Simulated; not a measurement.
Two states of TiGePd

```yaml
crystal:
  lattice:
    - [6.64510, 0.00000, 0.00000]
    - [-0.21411, -3.51547, 0.00000]
    - [0.00000, 0.00000, 16.80436]
  atoms:
    - { symbol: Pd, position: [0.89051, 0.55272, 0.23736] }
    - { symbol: Pd, position: [0.50403, 0.52758, 0.15120] }
    - { symbol: Pd, position: [0.49070, 0.54777, 0.32777] }
    - { symbol: Ti, position: [0.21766, 0.05468, 0.23472] }
    - { symbol: Ti, position: [0.35087, 0.01881, 0.04173] }
    - { symbol: Ti, position: [0.84860, 0.01262, 0.10237] }
    - { symbol: Ge, position: [0.13014, 0.51716, 0.12614] }
    - { symbol: Ge, position: [0.64770, 0.49734, 0.01085] }
    - { symbol: Ge, position: [0.62877, 0.04943, 0.24089] }
```

Single point with r2SCAN. Cutoff 500 eV, PAW datasets, 3×5×1 Γ-centred k mesh, fermi-dirac filling (width 0.1 eV).

State A: no moments (no spin polarisation). State B: Ti4 up, Ti5 down (collinear spin).

Q: Compare the two self-consistent states.

A: State B is lower by 9.3 meV an atom at zero smearing; in free energy at this smearing B lies -7.3 meV an atom from A. So small a gap isn't resolved on this mesh where a state is a metal.

```
state  free energy (meV/atom)  largest moment in a small sphere (μB)  net moment (μB/cell)  gap on mesh (eV)  pressure (GPa)  largest force (eV/Å)
    A                     7.3                                   0.00                  0.00             metal            -0.4                  1.51
    B                     0.0                                   0.84                  0.31             metal            -0.1                  1.51
```

Origin: a slab in vacuum, so it need not be a known compound. Caveats: the exchange-correlation potential is rough where the density is thin; the k mesh is coarse if the cell is a metal; atoms or cell far from equilibrium; stress is the mean over slab and vacuum.

Cost: of two timed runs behind this (inputs of 9 atoms), the shorter took 68 s of wall time and the longer 2.1 min, on 2 threads (processor not recorded). The program was a development build.
